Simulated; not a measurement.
input.yaml

```yaml
crystal:
  lattice:
    - [3.680846377, 0.0, 0.0]
    - [-1.8404231885, 3.1877064699, 0.0]
    - [0.0, 0.0, 5.7206466214]
  atoms:
    - { symbol: "Y", position: [0.3333333333, 0.6666666667, 0.25] }
    - { symbol: "Y", position: [0.6666666667, 0.3333333333, 0.75] }
hamiltonian:
  xc: r2scan
  pseudopotentials:
    kind: paw
    paw:
      "Y": "pseudopotentials/Y.paw"
basis:
  ecutwfc: 500
  fft_grid_basis: typed
kpoints:
  mp_grid: { grid: [16, 16, 9], shift: [0, 0, 0] }
magnetization:
  spin_polarized: false
scf:
  occupations: { method: fermi_dirac, width: 0.1 }
```

and its output:

```
Engine: dft, x86_64-unknown-linux-gnu
Pseudopotentials: kind: paw
Pseudopotential: Y, paw, valence charge 11, recommended cutoff 500 eV (meta_gga) 
Functional definition: r2SCAN
  parameter k0 = 0.174
  parameter k1 = 0.065
  parameter a1 = 4.9479
  exchange = r2scan_x(k0 = k0, k1 = k1, a1 = a1)
  correlation = r2scan_c
Crystal: 2 atoms, lattice volume = 67.123 Å³
Basis set: ecut = 500 eV, 1701 PW (Γ), exchange–correlation on 108×108×180 points (64 copies of the dense FFT grid, shifted against one another)
Bands: 15, of which v1, the nominal top of the filled ones, is band 11 counted from 1 (10 counted from 0)
Symmetry: 24 space group operations
Space group: P63/mmc (ITA 194), of the structure as read, at distance tolerance 4.1e-5 Å
k-points: 150 of 2304
Non-local potential: Y, projectors of the file, l = 0: 3, l = 1: 2, l = 2: 2, l = 3: 1
PAW form: soft (Blöchl's): semilocal exchange-correlation on the pseudo side does not see the compensation charge
PAW frozen core: Y, regenerated for the run's functional (the file was generated under x = pbe(κ = 0.804, μ = 0.2195149727645171), c = pbe(β = 0.06672455060314922))
PAW one-centre angular grid: Y, 590 points (default); XC on 160 Gauss nodes
Initial density: superposition of atomic densities (neutral atoms: chi_scale 0, normalization atom), corrected by the library's trained network
Initial wavefunctions: pseudopotential atomic-orbital guess
Functional: x = r2scan, c = r2scan; τ floored in thin density (d = 2e-4 eV/Å³)
SCF iter   1: F=—  HF=-7719.422568 eV  |F-HF|=—  |Δ(HF+E_count)|=         —  Δρ=5.18e-3  dr2=1.70e-2  dr2_τ=3.17e-3  ethr=1.77e-3  ⟨swp⟩=4.2  Hψ=9939  notcnv=0
SCF iter   2: F=—  HF=-7719.472269 eV  |F-HF|=—  |Δ(HF+E_count)|=   4.97e-2  Δρ=3.45e-3  dr2=8.05e-3  dr2_τ=2.11e-4  ethr=7.73e-5  ⟨swp⟩=2.2  Hψ=5252  notcnv=0
SCF iter   3: F=—  HF=-7719.473705 eV  |F-HF|=—  |Δ(HF+E_count)|=   1.44e-3  Δρ=5.48e-4  dr2=1.86e-4  dr2_τ=4.95e-5  ethr=3.66e-5  ⟨swp⟩=2.1  Hψ=3525  notcnv=0
SCF iter   4: F=—  HF=-7719.473892 eV  |F-HF|=—  |Δ(HF+E_count)|=   1.87e-4  Δρ=1.71e-4  dr2=1.39e-5  dr2_τ=1.18e-6  ethr=8.47e-7  ⟨swp⟩=2.2  Hψ=3786  notcnv=0
SCF iter   5: F=—  HF=-7719.473890 eV  |F-HF|=—  |Δ(HF+E_count)|=   1.75e-6  Δρ=1.79e-5  dr2=1.25e-7  dr2_τ=4.74e-8  ethr=6.30e-8  ⟨swp⟩=2.6  Hψ=3365  notcnv=0
SCF iter   6: F=-7719.473891 eV  HF=-7719.473891 eV  |F-HF|=2.46e-9  |Δ(HF+E_count)|=   3.48e-7  Δρ=4.21e-6  dr2=1.60e-8  dr2_τ=1.10e-9  ethr=4.55e-10  ⟨swp⟩=2.0  Hψ=4559  notcnv=0
SCF 1 converged in 6 iterations: F = -7719.473891 eV  dr2 = 1.60e-8
SCF converged after 6 iterations
Free energy (F): -7719.473891 eV
Harris-Foulkes:  -7719.473891 eV  (|F-HF|=2.46e-9)
Internal energy: -7719.358033 eV  (E = F + TS)
E sigma→0 (E₀):  -7719.415962 eV
Entropy (-TS):   -0.115858 eV (-57.929 meV/atom)
Fermi energy:    9.122139 eV
--- Per-component energies (eV) ---
  E_band       = -266.053472
  E_kinetic    = 607.206380
  E_local      = -1241.354960  (includes V_loc(G=0)·N_el)
  E_nonlocal   = 99.633099
  E_hartree    = 392.604028
  E_xc         = -334.338470
  E_vxc        = -441.760663  (∫ρ·V_xc dr)
  E_paw        = -5683.263496  (= ΣΔE_a)
  E_vpaw       = -99.165752  (= ΣTr[D̂ρ^β])
  E_aug_tail   = 0.000006  (compensation charges beyond the density's cutoff)
  E_vtau       = 24.180370  (kinetic-family band-sum trace: ∫τ·v_τ [+ j·A + Jᵃ·Aᵃ] dr)
  E_ewald      = -1559.536713
  E_core_change = -0.307907  (= ΣΔE_core)
  E_smearing   = -0.115858  (= −TS)
  E_closure    = 0.000000  (closes the sum)
  Σ components = -7719.473891   (vs F -7719.473891, Δ=0.00e0)
```

The run behind this (2 atoms in its input) took 17 s (wall time) on one thread (processor not recorded). The program was a development build.
